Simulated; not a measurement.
Relaxed sheet of GaBiH2 (a trial structure of the chair type), cell area A = 17.829 Å²:

```
Ga Bi H
1.0
     4.53728    0.00000    0.00000
    -2.26864    3.92940    0.00000
     0.00000    0.00000   32.00000
Ga Bi H
1 1 2
Direct
  0.33333 0.66667 0.51243
  0.66667 0.33333 0.48694
  0.33333 0.66667 0.56156
  0.66667 0.33333 0.43096
```

Level of theory: DFT PBE+D3(BJ), scalar-relativistic, plane waves, PAW. Settings: cutoff 420 eV, Γ-centred mesh 9×9×1 on the computed 4-atom cell, Gaussian smearing of 0.02 eV; no spin polarisation. The sheet is isolated along c (Coulomb cut-off).

Under strain along x with y held, atoms relaxed, stress positive in compression; ΔE is the free energy at this smearing, of which the stress is the derivative:

| strain (%) | σxx (N/m) | σyy (N/m) | ΔE (meV/cell) | thickness (Å) |
| --- | --- | --- | --- | --- |
| -2 | 0.586 | 0.205 | 6.36 | 4.197 |
| +2 | -0.484 | -0.189 | 5.47 | 4.161 |

**Question.** Which in-plane elastic constants follow from the stresses?

**Answer.** Central differences over Δε = 0.04 give C11 = 26.7 N/m from the stress along the strain and C12 = 9.8 N/m from the stress across it. The sheet is hexagonal, so C22 = C11: Poisson's ratio is C12/C11 = 0.37, Young's modulus (C11² − C12²)/C11 = 23 N/m and the shear modulus (C11 − C12)/2 = 8.4 N/m.

**Question.** Do the energies agree?

**Answer.** The second difference [ΔE(−ε) + ΔE(+ε)]/(A·ε²) = (6.36 + 5.47) meV/(17.829 Å² × 0.0004) × 16.02 N/m per eV/Å² = 26.6 N/m should equal C11 = 26.7 N/m; they differ by 0.7 %, so the two routes agree. The stress in compression and in tension differ in size because of the third-order constants.

**Question.** The unstrained thickness between the outer atoms is 4.179 Å. How does it respond?

**Answer.** d ln t/dε = (4.161 − 4.197)/(4.179 × 0.04) = -0.22: the sheet thins as it is stretched, as its bonds turn towards the plane.

Wall times with 4 atoms in the input, where recorded: PBE+D3(BJ) cell relaxation, 92 s; PBE+D3(BJ) relaxation (3 runs), 89 s to 2.6 min each. They ran on one thread (processor not recorded). This isn't a like-for-like benchmark. The program was a development build.
